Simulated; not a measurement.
## How far is this In2Ga3P5 from the hull?

The calculation used DFT PBE, scalar-relativistic, plane waves, PAW. Settings: cutoff 420 eV, Γ-centred meshes spaced at most about 0.3 Å⁻¹ (2π included), Gaussian smearing. No spin polarisation.

Energies over the elements count from the elements' standard structures at the same level, with no fitted energy shifts. The references include black phosphorus.

These are static total energies at zero pressure. The reference form of P is held partly by dispersion forces, which this level lacks.

The competitors are the elements and 7 reference phases of this chemical system (from databases or known types: GaP, In3Ga, InGa, InGa3, InGaP2, InP, InP3), relaxed at the same level; other known phases may be missing.

The candidate was reached from: In and Ga ordered on zinc blende sites.

```cif
data_structure
_symmetry_space_group_name_H-M 'I-4m2'
_symmetry_Int_Tables_number 119
_cell_length_a 4.0091
_cell_length_b 4.0091
_cell_length_c 28.6123
_cell_angle_alpha 90.000
_cell_angle_beta 90.000
_cell_angle_gamma 90.000
_cell_volume 459.89
loop_
_atom_site_label
_atom_site_type_symbol
_atom_site_symmetry_multiplicity
_atom_site_Wyckoff_symbol
_atom_site_fract_x
_atom_site_fract_y
_atom_site_fract_z
_atom_site_occupancy
In1 In 4 e 0.00000 0.00000 0.39846 1
Ga1 Ga 4 e 0.50000 0.50000 0.29697 1
Ga2 Ga 2 a 0.00000 0.00000 0.00000 1
P1 P 4 f 0.50000 0.00000 0.34345 1
P2 P 4 f 0.00000 0.50000 0.45346 1
P3 P 2 c 0.00000 0.50000 0.25000 1
```

Q: Is it stable, and against what?

A: Not stable. Its formation energy is -0.334 eV/atom. The lowest competing mixture at this composition is this:

| phase | space group | source | share of atoms | ΔE_f (eV/atom) |
| --- | --- | --- | --- | --- |
| GaP | F-43m (No. 216) | Materials Project | 0.6000 | -0.432 |
| InP | F-43m (No. 216) | Materials Project | 0.4000 | -0.245 |

The mixture lies at -0.357 eV/atom, and the candidate lies 23 meV/atom above it. The candidate matches no cell in the subsets of the Crystallography Open Database and the Materials Project at hand. Such a margin is small enough for a metastable phase. Whether it is a true minimum wasn't tested by phonons.
